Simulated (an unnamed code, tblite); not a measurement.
# YCuS2 with GFN1-xTB from a Python script

These are simulated results from tblite 0.8.0, not measurements. The cell was built from a prototype and was relaxed with r2SCAN in plane waves (unnamed code). It may be hypothetical. All runs are without spin polarisation.

The symmetry is Pmmn (No. 59, orthorhombic); a = 3.949 Å, b = 5.272 Å, c = 8.117 Å in the conventional setting, 21.12 Å³ an atom. Cu has 2 S at 2.25 Å; S has 2 Cu at 2.25 Å and 2 Y at 2.76 Å; Y has 6 S at 2.67–2.76 Å; S has 4 Y at 2.67–2.75 Å.

tblite solves periodic systems at the zone centre alone, so the script builds a cluster of 3×2×1 conventional cells (48 atoms), which folds in a coarse mesh of k points.

run.py reads:

```python
import json
from ase import Atoms
from ase.build import make_supercell
from ase.units import Bohr, GPa, Hartree
from tblite.interface import Calculator

atoms = Atoms(['Cu', 'S', 'Cu', 'S', 'Y', 'S', 'Y', 'S'],
              cell=[[3.94866226, 0.0, 0.0], [0.0, 5.271616, 0.0], [0.0, 0.0, 8.11744311]],
              scaled_positions=[[0.0, 0.0, 0.983565104], [0.0, 0.5, 0.883194528], [0.5, 0.5, 0.016434896], [0.5, 0.0, 0.116805472], [0.0, 0.0, 0.353921645], [0.0, 0.5, 0.409415455], [0.5, 0.5, 0.646078355], [0.5, 0.0, 0.590584545]],
              pbc=True)
cluster = make_supercell(atoms, [[3, 0, 0], [0, 2, 0], [0, 0, 1]])
calc = Calculator('GFN1-xTB', cluster.numbers, cluster.positions / Bohr, lattice=cluster.cell[:] / Bohr, periodic=cluster.pbc)
calc.set('temperature', 0.02 / Hartree)
calc.set('max-iter', 150)
res = calc.singlepoint()
levels = res.get('orbital-energies') * Hartree
nv = round(res.get('orbital-occupations').sum() / 2)
cells = len(cluster) // len(atoms)
out = {'energy_per_cell': res.get('energy') * Hartree / cells, 'homo': levels[nv - 1], 'lumo': levels[nv],
       'stress': (-res.get('virial') * Hartree / cluster.get_volume() / GPa).tolist(), 'charges': res.get('charges')[:len(atoms)].tolist(), 'electrons': 2 * nv / cells}
json.dump(out, open('results.json', 'w'))
for key, value in out.items():
    print(key, value)
```

Command: `python run.py`.

Output:

```
------------------------------------------------------------
  cycle        total energy    energy error   density error
------------------------------------------------------------
      1     -154.3291467537  -1.5411656E+02   9.0829185E-01
      2     -155.2896063870  -9.6045963E-01   5.7497397E-01
      3     -156.8221020838  -1.5324957E+00   4.7457365E-01
      4     -158.6026195347  -1.7805175E+00   9.0960767E-02
      5     -158.5931922618   9.4272729E-03   7.4156794E-02
      6     -158.5902807711   2.9114906E-03   3.8204188E-02
      7     -158.6505132726  -6.0232501E-02   4.5405862E-03
      8     -158.6512039036  -6.9063102E-04   7.9615672E-04
      9     -158.6512043333  -4.2974060E-07   6.2875144E-04
     10     -158.6512146204  -1.0287053E-05   3.7407542E-04
     11     -158.6512175619  -2.9415362E-06   1.3450944E-04
     12     -158.6512177523  -1.9040795E-07   5.4940808E-05
     13     -158.6512178503  -9.7964261E-08   1.2054093E-05
------------------------------------------------------------

energy_per_cell -719.5199220266157
homo -10.894543135669682
lumo -10.890718659719171
stress [[7.403590647180043, 1.1293225132676647e-06, 4.401799385244977e-06], [1.1293225133101294e-06, -1.305036693798803, 2.653022459143323e-06], [4.401799385520052e-06, 2.653022459221022e-06, -0.11872381635872926]]
charges [-0.010038070303498237, -0.21716722585018736, -0.010044021014832483, -0.2171545911081612, 0.656161421629702, -0.42897349773639426, 0.6561450171032086, -0.428965408162446]
electrons 52.0
```

The cycle table is in hartree for the whole cluster, and the lines after it are in eV (the energy for one cell). The printed stress is in GPa and positive in compression, and the pressure is its mean diagonal.

GFN1-xTB gives no gap at the points read. On the same cell, plane-wave PBE (unnamed code, 6×6×4 k points and the special points) gives a gap of 1.16 eV and r2SCAN a gap of 1.39 eV; on shared hosts these took about 31 and 58 core-seconds on the 8-atom cell. Semilocal gaps usually lie below measured ones. This method closes a gap that PBE finds, a failure in kind.

The same script was run on cells scaled at fixed shape and fractional coordinates:

| volume (Å³/atom) | energy (meV/atom) | pressure (GPa, positive in compression) | gap (eV) |
| --- | --- | --- | --- |
| 18.59 | 111.6 | 13.37 | 0.03 |
| 19.85 | 33.5 | 6.74 | 0.02 |
| 21.12 | 0.0 | 1.99 | 0.00 |
| 22.39 | -1.3 | -1.50 | 0.00 |
| 23.66 | 21.5 | -4.13 | 0.01 |

A Birch-Murnaghan fit puts the minimum at 21.79 Å³/atom, 3.2 % above the given cell, with a bulk modulus of 59.4 GPa at fixed shape.

xTB was fitted mostly to molecules, and a small cluster samples few k points, so gaps, pressures and kinks along a curve can be far from a solid's.

The runs are scalar-relativistic, without spin-orbit coupling.
